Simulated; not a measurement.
Clusters are cut from relaxed bulk SiC (P6_3mc, 10.34 Å³/atom, gap on the mesh 2.12 eV) and relaxed in a periodic box with vacuum; the excess energy counts from that bulk. Caps count from half an H2 molecule.

These are results of DFT PBEsol, scalar-relativistic, plane waves, PAW, not measurements.

Cutoff 420 eV, Gaussian smearing of 0.05 eV, energies at zero smearing, symmetry of each start kept, no spin polarisation.

| start | atoms | k mesh | excess energy (eV per host atom) | gap on the mesh (eV) | highest filled level or Fermi level under vacuum (eV) |
| --- | --- | --- | --- | --- | --- |
| Si2C2H10, sphere cut | 14 | 1×1×1 | -0.117 | 6.48 | 7.26 |
| Si3C3H14, cube cut | 20 | 1×1×1 | -0.117 | 6.25 | 7.09 |
| Si5C5H20, sphere cut | 30 | 1×1×1 | -0.087 | 5.81 | 6.78 |

Each run keeps its start's symmetry and one magnetic start, so lower states can exist.

Cost: 3 runs of about 2.4 core-minutes in all, on AMD EPYC 9R45 (Zen 5) (shared hosts).